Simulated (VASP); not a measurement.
Input of a VASP 6.6.1 run:

INCAR

```
SYSTEM = TePt
ALGO = Normal
EDIFF = 1E-6
ENCUT = 520
GGA = PE
ISIF = 2
ISMEAR = 0
LASPH = .True.
LCHARG = .False.
LORBIT = 11
LREAL = .False.
LWAVE = .False.
NELM = 80
PREC = Accurate
SIGMA = 0.02
```

The input KPOINTS:

```
k-points
0
Gamma
  8 8 7
  0 0 0
```

Contents of POSCAR:

```
TePt
1.0
    3.9548758500      0.0000000000      0.0000000000
   -1.9774379300      3.4250229600      0.0000000000
    0.0000000000      0.0000000000      3.8597628900
Pt Te
1 1
Direct
    0.0000000000      0.0000000000      0.0000000000
    0.6666666667      0.3333333333      0.5000000000
```

Potentials or basis: VASP PAW PBE potentials, release 64 (Pt, Te).

Run with:

```bash
$ cat potpaw_PBE.64/Pt/POTCAR potpaw_PBE.64/Te/POTCAR > POTCAR
$ mpirun -np 1 vasp_std > vasp.out
```

Task: What does it give for the pressure?

Result: -11.8 GPa.

Task: Predict the band gap on the k mesh.

Result: None (metal or under the smearing width).

Stress tensor (GPa, compression positive):
```
-10.10   0.00   0.00
  0.00 -10.10   0.00
  0.00   0.00 -15.22
```

Spin-orbit coupling is left out, which matters for the levels of Pt, Te.

The VASP run behind this (2 atoms in its input) needed 18 s of wall time on one MPI rank of Intel Xeon Platinum 8488C (Sapphire Rapids). The host was shared with other jobs, which can slow a run.
